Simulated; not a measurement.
# Is this AlGa2Sb3 structure a true minimum?

The cell was found from a structure generator's guess, not taken from experiment.

Theory: DFT PBE, scalar-relativistic, plane waves, PAW. Cutoff 420 eV; k points 12×12×4 on the computed 6-atom cell (Γ-centred); Gaussian smearing, width 0.01 eV; no spin polarisation.

The cell below (6 atoms, space group P3m1 (No. 156)) is relaxed within its symmetry.

```xyz
6
Lattice="4.3974 0.0000 0.0000 -2.1987 3.8083 0.0000 0.0000 0.0000 10.7671" Properties=species:S:1:pos:R:3 pbc="T T T"
Al    0.0000    2.5388    4.4827
Ga    0.0000    0.0000    8.0799
Ga    2.1987    1.2694    0.8934
Sb    0.0000    0.0000   -0.0001
Sb    0.0000    2.5388    7.1811
Sb    2.1987    1.2694    3.5890
```

For the test a repeat of it with 12 atoms (edges 4.40, 4.40, 21.53 Å) was strained at random (σ = 1.5 % a component), the atoms were moved at random (σ = 0.15 Å), and all was relaxed again on a coarse 6×6×1 mesh (in the run’s order of axes) with 0.20 eV smearing, with no symmetry imposed.

Spin–orbit coupling, which can matter for Sb, is left out.

Q: Does it come back?

A: It returns, within 1 meV/atom of the unmoved cell on that mesh and with the same symmetry when read at 0.1 Å (Cm at 0.01 Å, so small strains and shifts remain). No instability shows in this cell; modes of other wave vectors, which need another repeat, aren't tested.

Wall times, where recorded: PBE single point (12 atoms), 22 s; PBE cell relaxation (2 runs, 6 to 12 atoms), 4 to 8.3 min each. They ran on one thread of Intel Xeon at 2.7 GHz. Launch command: `dft run input.yaml --threads 1 --pin off --max-ram 2560MiB --backend cpu --events-out ev --progress --plain --runs-dir out`. This isn't a like-for-like benchmark. The hosts were shared with other jobs. The program was a development build.
